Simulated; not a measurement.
Q: Write an input for a single-point calculation of NdMg3 with PBE+U (U_eff = 6 eV on Nd 4f) (scalar-relativistic), a cutoff of 420 eV (density cutoff 4 times that), a Γ-centred 3×3×3 mesh and Gaussian smearing of 0.05 eV, with collinear spin, starting moments 3.00, 0.00, 0.00, 0.00 μB on the atoms in order. Forces, stress and eigenvalues are wanted, and also Löwdin populations, the open shells' occupation matrices. The structure:
```
CELL_PARAMETERS angstrom
4.5872678795 0.0000000000 0.0000000000
0.0000000000 4.5872678795 0.0000000000
0.0000000000 0.0000000000 4.5872678795
ATOMIC_POSITIONS crystal
Nd 0.0000000000 0.0000000000 0.0000000000
Mg 0.0000000000 0.5000000000 0.5000000000
Mg 0.5000000000 0.5000000000 0.0000000000
Mg 0.5000000000 0.0000000000 0.5000000000
```

A: 
```yaml
crystal:
  lattice:
    - [4.5872678795, 0.0, 0.0]
    - [0.0, 4.5872678795, 0.0]
    - [0.0, 0.0, 4.5872678795]
  atoms:
    - { symbol: Nd, position: [0.0, 0.0, 0.0], spin: 3.0 }
    - { symbol: Mg, position: [0.0, 0.5, 0.5] }
    - { symbol: Mg, position: [0.5, 0.5, 0.0] }
    - { symbol: Mg, position: [0.5, 0.0, 0.5] }
basis:
  ecutwfc: 420
  ecutrho_ratio: 4
kpoints:
  mp_grid: { grid: [3, 3, 3] }
hamiltonian:
  xc: pbe
  hubbard: { sites: [{ species: Nd, l: f, u_eff: 6.0 }] }
scf:
  occupations: { method: gaussian, width: 0.05 }
output:
  forces: true
  stress: true
  eigenvalues: true
  populations: true
  hubbard: { sites: [{ species: Nd, l: f }] }
magnetization:
  spin_polarized: true
```

Launched as:
```sh
dft run input.yaml --threads 2 --pin off --max-ram 2662MiB --backend cpu --events-out ev --progress --plain --runs-dir out
```

Run as written, it has 44 valence electrons, 1863 plane waves at Γ, 24 symmetry operations and 4 irreducible k-points; it took 12 SCF iterations in all. Cost: 3.4 s on 2 threads of Arm Neoverse V2, with other jobs on the host, peak memory 0.36 GiB.

The start was a prototype's sites filled with these elements. The Crystallography Open Database lists the compound in space group Fm-3m, so this is a trial structure.
